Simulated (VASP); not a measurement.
## VASP 6.6.1, r²SCAN single-point calculation, AlInAs₂ (strained ordered alloy on zincblende lattice)

INCAR

```
EDIFF = 1E-7
ISIF = 2
NELM = 120
ENCUT = 520
ALGO = Normal
LASPH = .TRUE.
NBANDS = 21
METAGGA = R2SCAN
NSW = 0
LCHARG = .FALSE.
SIGMA = 0.02
LWAVE = .FALSE.
IBRION = -1
ISMEAR = -1
LREAL = .FALSE.
PREC = Accurate
```

KPOINTS

```
KPOINTS created by Atomic Simulation Environment
0
Gamma
6 6 4
0 0 0
```

KPOINTS_OPT

```
special points
6
Reciprocal
0.0000000000 0.0000000000 0.0000000000 1
0.0000000000 0.5000000000 0.0000000000 1
0.5000000000 0.5000000000 0.0000000000 1
0.0000000000 0.0000000000 0.5000000000 1
0.0000000000 0.5000000000 0.5000000000 1
0.5000000000 0.5000000000 0.5000000000 1
```

POSCAR

```
Al As In
 1.0000000000000000
     4.3921343427000004    0.0000000000000000    0.0000000000000000
     0.0000000000000000    4.3921343427000004    0.0000000000000000
     0.0000000000000000    0.0000000000000000    5.8893366299999999
 Al  As  In
   1   2   1
Cartesian
  0.0000000000000000  0.0000000000000000  0.0000000000000000
  0.0000000000000000  2.1960671713500002  1.3479764574979045
  2.1960671713500002  0.0000000000000000  4.5413601725020944
  2.1960671713500002  2.1960671713500002  2.9446683149999995
```

VASP ran with the recommended PBE PAW datasets (26 valence electrons in the cell).

Command

```
mpirun -np 1 vasp_std
```

OSZICAR

```
N       E                     dE             d eps       ncg     rms          rms(c)
DAV:   1     0.122340454379E+03    0.12234E+03   -0.11041E+04  1260   0.117E+03
DAV:   2    -0.478891430052E+02   -0.17023E+03   -0.16249E+03  1288   0.286E+02
DAV:   3    -0.646050656725E+02   -0.16716E+02   -0.16454E+02  1634   0.928E+01
DAV:   4    -0.651541231798E+02   -0.54906E+00   -0.54831E+00  1512   0.175E+01
DAV:   5    -0.651784007686E+02   -0.24278E-01   -0.24276E-01  1960   0.371E+00    0.658E+00
DAV:   6    -0.604221671834E+02    0.47562E+01   -0.21559E+00  1722   0.233E+01    0.344E+00
DAV:   7    -0.604137876510E+02    0.83795E-02   -0.42665E-01  1453   0.395E+00    0.190E+00
DAV:   8    -0.604296105242E+02   -0.15823E-01   -0.27458E-02  1544   0.125E+00    0.694E-01
DAV:   9    -0.604311665042E+02   -0.15560E-02   -0.35881E-03  1376   0.380E-01    0.165E-01
DAV:  10    -0.604313550517E+02   -0.18855E-03   -0.80479E-04  1513   0.214E-01    0.109E-01
DAV:  11    -0.604314301260E+02   -0.75074E-04   -0.13423E-04  1415   0.866E-02    0.248E-02
DAV:  12    -0.604314173043E+02    0.12822E-04   -0.28273E-05  1468   0.327E-02    0.677E-03
DAV:  13    -0.604314169636E+02    0.34075E-06   -0.68436E-06  1438   0.137E-02    0.423E-03
DAV:  14    -0.604314175993E+02   -0.63570E-06   -0.77114E-07  1819   0.559E-03    0.631E-03
DAV:  15    -0.604314175939E+02    0.53774E-08   -0.57488E-08   851   0.167E-03
   1 F= -.60431418E+02 E0= -.60431418E+02  d E =-.154974E-07
       N       E                     dE             ncg
DAV:   1     0.180581774619E+04   -0.30481E+04      252
DAV:   2     0.801777434020E+03   -0.10040E+04      257
DAV:   3     0.705912372377E+03   -0.95865E+02      305
DAV:   4     0.702408598091E+03   -0.35038E+01      303
DAV:   5     0.702276908714E+03   -0.13169E+00      374
DAV:   6     0.702274385525E+03   -0.25232E-02      327
DAV:   7     0.702274316398E+03   -0.69126E-04      390
DAV:   8     0.702274314953E+03   -0.14455E-05      305
DAV:   9     0.702274314923E+03   -0.29849E-07      241
```

From OUTCAR

```
k-points           NKPTS =     30   k-points in BZ     NKDIM =     30   number of bands    NBANDS=     21

   NELECT =      26.0000    total number of electrons

   dimension x,y,z NGX =    36 NGY =   36 NGZ =   48
   dimension x,y,z NGXF=    72 NGYF=   72 NGZF=   96

  energy-cutoff  :      520.00
  volume of cell :      113.61
      direct lattice vectors                 reciprocal lattice vectors
     4.392134343  0.000000000  0.000000000     0.227679739  0.000000000  0.000000000
     0.000000000  4.392134343  0.000000000     0.000000000  0.227679739  0.000000000
     0.000000000  0.000000000  5.889336630     0.000000000  0.000000000  0.169798411

 k-points in reciprocal lattice and weights: KPOINTS created by Atomic Simulation Env
   0.00000000  0.00000000  0.00000000       0.007
   0.16666667  0.00000000  0.00000000       0.028
   0.33333333  0.00000000  0.00000000       0.028
   0.50000000  0.00000000  0.00000000       0.014
   0.16666667  0.16666667  0.00000000       0.028
   0.33333333  0.16666667  0.00000000       0.056
   0.50000000  0.16666667  0.00000000       0.028
   0.33333333  0.33333333  0.00000000       0.028
   ...

 E-fermi :   3.1927

 k-point     1 :       0.0000    0.0000    0.0000
  band No.  band energies     occupation
      1     -11.6161      2.00000
      2     -11.5187      2.00000
      3     -11.5187      2.00000
      4     -11.4555      2.00000
      5     -11.4375      2.00000
      6      -8.6743      2.00000
      7      -6.9345      2.00000
      8      -2.1669      2.00000
      9       0.6677      2.00000
     10       0.6677      2.00000
     11       2.8958      2.00000
     12       2.9109      2.00000
     13       2.9109      2.00000
     14       3.4563      0.00000
     15       4.9674      0.00000
     16       5.0471      0.00000
     17       7.2328      0.00000
     18       7.3274      0.00000
     19       7.3274      0.00000
     20      11.1613      0.00000
     21      11.7771      0.00000

 k-point     2 :       0.1667    0.0000    0.0000
  band No.  band energies     occupation
      1     -11.6090      2.00000
      2     -11.5311      2.00000
      3     -11.5182      2.00000
      4     -11.4525      2.00000
      5     -11.4402      2.00000
      6      -8.5174      2.00000
      7      -6.9507      2.00000
      8      -2.1222      2.00000
      9       0.1761      2.00000
     10       0.8121      2.00000
     11       1.3020      2.00000
     12       2.5762      2.00000
     13       2.8109      2.00000
     14       4.7597      0.00000
     15       5.0877      0.00000
     16       6.0820      0.00000
     17       7.4199      0.00000
     18       7.4812      0.00000
     19       7.8064      0.00000
     20      10.8007      0.00000
     21      11.2638      0.00000

 k-point     3 :       0.3333    0.0000    0.0000
  band No.  band energies     occupation
      1     -11.5984      2.00000
      2     -11.5523      2.00000
      3     -11.5171      2.00000
      4     -11.4460      2.00000
      5     -11.4458      2.00000
      6      -8.0908      2.00000
      7      -7.1077      2.00000
      8      -2.0052      2.00000
      9      -0.4646      2.00000
     10       0.0872      2.00000
     11       1.1993      2.00000
     12       1.6164      2.00000
     13       2.4947      2.00000
     14       5.2943      0.00000
     15       5.7567      0.00000
     16       7.6164      0.00000
     17       7.9296      0.00000
     18       8.2682      0.00000
     19       8.7014      0.00000
     20       9.8102      0.00000
     21      10.1455      0.00000

 k-point     4 :       0.5000    0.0000    0.0000
  band No.  band energies     occupation
      1     -11.5972      2.00000
      2     -11.5589      2.00000
      3     -11.5166      2.00000
      4     -11.4485      2.00000
      5     -11.4423      2.00000
      6      -7.5749      2.00000
      7      -7.4999      2.00000
      8      -1.5733      2.00000
      9      -1.4631      2.00000
     10       0.4746      2.00000
     11       0.7315      2.00000
     12       1.5448      2.00000
     13       2.1747      2.00000
     14       5.5199      0.00000
     15       6.1235      0.00000
     16       8.1821      0.00000
     17       8.2245      0.00000
     18       8.4964      0.00000
     19       8.9854      0.00000
     20       9.1604      0.00000
     21       9.2439      0.00000

 k-point     5 :       0.1667    0.1667    0.0000
  band No.  band energies     occupation
      1     -11.6029      2.00000
      2     -11.5392      2.00000
      3     -11.5194      2.00000
      4     -11.4501      2.00000
      5     -11.4432      2.00000
      6      -8.3649      2.00000
      7      -6.9499      2.00000
      8      -2.1086      2.00000
      9       0.1738      2.00000
     10       0.4220      2.00000
     11       0.7767      2.00000
     12       2.2818      2.00000
     13       2.3823      2.00000
     14       5.5686      0.00000
     15       6.0279      0.00000
     16       6.2805      0.00000
     17       6.5447      0.00000
     18       8.2814      0.00000
     19       8.6765      0.00000
     20       9.7394      0.00000
     21      10.0047      0.00000

 k-point     6 :       0.3333    0.1667    0.0000
  band No.  band energies     occupation
      1     -11.5950      2.00000
      2     -11.5578      2.00000
      3     -11.5152      2.00000
      4     -11.4491      2.00000
      5     -11.4444      2.00000
      6      -7.9530      2.00000
      7      -7.0579      2.00000
      8      -2.0757      2.00000
      9      -0.7147      2.00000
     10       0.1964      2.00000
     11       0.7589      2.00000
     12       1.6306      2.00000
     13       1.9381      2.00000
     14       6.0776      0.00000
     15       6.2439      0.00000
     16       6.5129      0.00000
     17       7.9332      0.00000
     18       8.4799      0.00000
     19       8.6645      0.00000
     20       9.4351      0.00000
     21       9.8338      0.00000

 k-point     7 :       0.5000    0.1667    0.0000
  band No.  band energies     occupation
      1     -11.5957      2.00000
      2     -11.5635      2.00000
      3     -11.5123      2.00000
      4     -11.4521      2.00000
      5     -11.4410      2.00000
      6      -7.4623      2.00000
      7      -7.4034      2.00000
      8      -1.7221      2.00000
      9      -1.6439      2.00000
     10       0.6010      2.00000
     11       0.8251      2.00000
     12       1.1038      2.00000
     13       1.6710      2.00000
     14       6.3611      0.00000
     15       6.5212      0.00000
     16       6.8008      0.00000
     17       7.0882      0.00000
     18       8.2237      0.00000
     19       8.3532      0.00000
     20      10.3349      0.00000
     21      10.8487      0.00000

 k-point     8 :       0.3333    0.3333    0.0000
  band No.  band energies     occupation
      1     -11.5907      2.00000
      2     -11.5751      2.00000
      3     -11.5028      2.00000
      4     -11.4557      2.00000
      5     -11.4404      2.00000
      6      -7.5946      2.00000
      7      -7.0145      2.00000
      8      -2.2696      2.00000
      9      -1.4782      2.00000
     10       0.5263      2.00000
     11       0.5670      2.00000
     12       1.4307      2.00000
     13       1.4797      2.00000
     14       5.3543      0.00000
     15       5.6986      0.00000
     16       6.4572      0.00000
     17       7.2557      0.00000
     18       8.9855      0.00000
     19       9.7077      0.00000
     20      10.4683      0.00000
     21      10.8730      0.00000

 k-point     9 :       0.5000    0.3333    0.0000
  band No.  band energies     occupation
      1     -11.5927      2.00000
      2     -11.5811      2.00000
      3     -11.4954      2.00000
      4     -11.4590      2.00000
      5     -11.4378      2.00000
      6      -7.2085      2.00000
      7      -7.1865      2.00000
      8      -2.1605      2.00000
      9      -2.1500      2.00000
     10       0.8310      2.00000
     11       0.8978      2.00000
     12       1.0080      2.00000
     13       1.2647      2.00000
     14       5.4260      0.00000
     15       5.4520      0.00000
     16       5.5985      0.00000
     17       6.6615      0.00000
     18       9.4985      0.00000
     19      10.6067      0.00000
     20      11.8505      0.00000
     21      11.9104      0.00000

 ...

  Total       -4.6657169     -4.6657169     -2.9129912      0.0000000      0.0000000     -0.0000000
  in kB      -65.7977975    -65.7977975    -41.0801619      0.0000000      0.0000000     -0.0000000
  external PRESSURE =     -57.5585857 kB  Pullay stress =       0.0000000 kB

 POSITION                                       TOTAL-FORCE (eV/Angst)
 -----------------------------------------------------------------------------------
      0.00000      0.00000      0.00000         0.000000      0.000000      0.000000
      0.00000      2.19607      1.34798         0.000000      0.000000     -0.009219
      2.19607      0.00000      4.54136        -0.000000     -0.000000      0.009219
      2.19607      2.19607      2.94467         0.000000      0.000000      0.000000
 -----------------------------------------------------------------------------------
    total drift:                                0.000000      0.000000      0.000000

  FREE ENERGIE OF THE ION-ELECTRON SYSTEM (eV)
  ---------------------------------------------------
  free  energy   TOTEN  =       -60.4314175939 eV

  energy  without entropy=      -60.4314175784  energy(sigma->0) =      -60.43141759
```

* gap between bands v and c: 0.55 eV
* least direct gap: 0.55 eV
* pressure: -5.8 GPa

Band v is the last that the valence electrons fill when counted band by band, and c is the next.

The run took about 6 min on one core of a shared host (Intel Xeon Platinum 8488C) and held 0.3 GiB at most.
